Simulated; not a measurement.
# CaBr2: a single-point run

Aim: a sound single-point run of CaBr2. The structure is shown as the input types it. The cell is built on a prototype (rutile) and needn't be the phase found in nature.

Program: an electronic-structure code. Level of theory: density functional or hybrid calculation with the settings of its input, plane waves (as first typed). These are calculated values, not measurements.

1 further run of the same task is left out (for a known fault of the program).

### 1 Starting point

The structure is tetragonal, space group P4_2/mnm (No. 136). The conventional cell has a = 6.810 Å, b = 6.810 Å, c = 4.359 Å, α = 90.00°, β = 90.00°, γ = 90.00°. Around Ca (site symmetry mmm) lie 6 Br at 2.90 to 2.91 Å. Br (site symmetry m2m) is surrounded by 3 Ca at 2.90 to 2.91 Å.

Coordinates:

```cif
data_structure
_symmetry_space_group_name_H-M 'P4_2/mnm'
_symmetry_Int_Tables_number 136
_cell_length_a 6.8103
_cell_length_b 6.8103
_cell_length_c 4.3586
_cell_angle_alpha 90.000
_cell_angle_beta 90.000
_cell_angle_gamma 90.000
_cell_volume 202.16
loop_
_atom_site_label
_atom_site_type_symbol
_atom_site_symmetry_multiplicity
_atom_site_Wyckoff_symbol
_atom_site_fract_x
_atom_site_fract_y
_atom_site_fract_z
_atom_site_occupancy
Ca1 Ca 2 a 0.00000 0.00000 0.00000 1
Br1 Br 4 f 0.30189 0.30189 0.00000 1
```

### 2 Input and run

Input file input.yaml:

```yaml
crystal:
  lattice:
    - [6.8103342459, 0.0, 0.0]
    - [0.0, 6.8103342459, 0.0]
    - [0.0, 0.0, 4.3586100014]
  atoms:
    - { symbol: Ca, position: [0.0, 0.0, 0.0] }
    - { symbol: Ca, position: [0.5, 0.5, 0.5] }
    - { symbol: Br, position: [0.3018876901, 0.3018876901, 0.0] }
    - { symbol: Br, position: [0.1981123099, 0.8018876901, 0.5] }
    - { symbol: Br, position: [0.8018876901, 0.1981123099, 0.5] }
    - { symbol: Br, position: [0.6981123099, 0.6981123099, 0.0] }
kpoints:
  mp_grid: { grid: [2, 2, 4] }
hamiltonian:
  xc: hse06
scf:
  occupations: { method: fixed }
  n_extra_bands: 5
  exx: { max_outer_iter: 2 }
output:
  forces: true
  stress: true
  eigenvalues: true
```

Command:

```bash
dft run input.yaml --threads 4 --pin off --max-ram 4608MiB --backend cpu --events-out ev --progress --plain --runs-dir out
```

What happens when this is run?

The program finished normally, with warnings (stress exchange threshold loose, stress scf threshold loose). Its log warns: «output.stress: scf.convergence.dr2_threshold = 1e-7 eV (the SCF's general default) is looser than the 6e-10 eV advised for a printed stress (1e-10 eV for each atom of the ...»

Look at the input: scf.exx.max_outer_iter is 2. What could go wrong: too low a cap on iterations. It still converged here, which does not make the setting sound.

The test: delete scf.exx.max_outer_iter (the default then holds).

Two timed runs behind this (inputs of 6 atoms) took 35 s of wall time each, on 4 threads of Arm Neoverse N1. For example: HSE06 single point, 35 s. The hosts were shared, and the program was a development build.
